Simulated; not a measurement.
All numbers below come from an electronic-structure code, DFT PBE, scalar-relativistic, plane waves, PAW, and for the lanthanide a 4f-in-core norm-conserving potential. Settings: cutoff 690 eV, Γ-centred meshes spaced at most about 0.3 Å⁻¹, and about 0.25 Å⁻¹ or finer for metals (2π included), Gaussian smearing. No spin polarisation in the final relaxations.

All energies are static (0 K, no zero-point motion).

Two forms of TbTlO2 were relaxed alike.

A.

```
Tb Tl O
1.0
     3.40728    0.00000    0.00000
    -1.70364    2.95079    0.00000
     0.00000    0.00000    7.40634
Tb Tl O
1 1 2
Direct
  0.00000 0.00000 0.50000
  0.66667 0.33333 0.00000
  0.66667 0.33333 0.33415
  0.66667 0.33333 0.66585
```

B.

```
Tb Tl O
1.0
     3.05720    0.00000    0.00000
     0.00000    3.05720    0.00000
     0.00000    0.00000    6.78677
Tb Tl O
1 1 2
Direct
  0.00000 0.00000 0.50000
  0.00000 0.00000 0.00000
  0.50000 0.50000 0.32031
  0.50000 0.50000 0.67969
```

Question: Which would you expect to be lower, and how large is the difference?

Answer: A is lower, by 244 meV/atom. A has space group P-6m2 (No. 187), 18.6 Å³/atom and no gap on its mesh; B has Tb and Tl ordered on caesium chloride sites, space group P4/mmm (No. 123), 15.9 Å³/atom and a gap of 0.20 eV. Counting O atoms around Tb and Tl (those within 1.25 times the shortest such distance or 1.15 times the sum of covalent radii, 1.27 where that leaves under three; the shortest distance is added where it exceeds 1.18 times the sum of covalent radii), A has Tb 6, Tl 2 and B has Tb 8, Tl 8 from 3.1 Å. The lower one is the more open, so pressure narrows the difference. In A, Tb has 6 O at 2.32 Å; Tl is surrounded by 2 O at 2.47 Å; O is surrounded by 3 Tb at 2.32 Å, 1 O at 2.46 Å and 1 Tl at 2.47 Å. In B, Tb is surrounded by 8 O at 2.48 Å, 4 Tb at 3.06 Å and 2 Tl at 3.39 Å; Tl has 4 Tl at 3.06 Å, 8 O at 3.07 Å and 2 Tb at 3.39 Å; O has 1 O at 2.44 Å, 4 Tb at 2.48 Å, 4 O at 3.06 Å and 4 Tl at 3.07 Å. Both come from invented guesses.

Spin–orbit coupling, which can matter for Tl, is left out. Kohn–Sham gaps at this level usually fall short of measured ones. The missing spin–orbit coupling can work the other way here. The zero gap of P-6m2 may come from the functional, which often closes small gaps. Cells relaxed within their symmetry can be saddle points.

The lanthanide is trivalent by construction, without f bands, f moments or other valences.

Timing: of two of the runs behind this (PBE cell relaxation; inputs of 4 atoms), the shorter took 89 s of wall time and the longer 3.1 min, on one thread of Intel Xeon at 2.7 GHz. Launch command: `dft run input.yaml --threads 1 --pin off --max-ram 2560MiB --backend cpu --events-out ev --progress --plain --runs-dir out`. The hosts were shared, and the program was a development build.
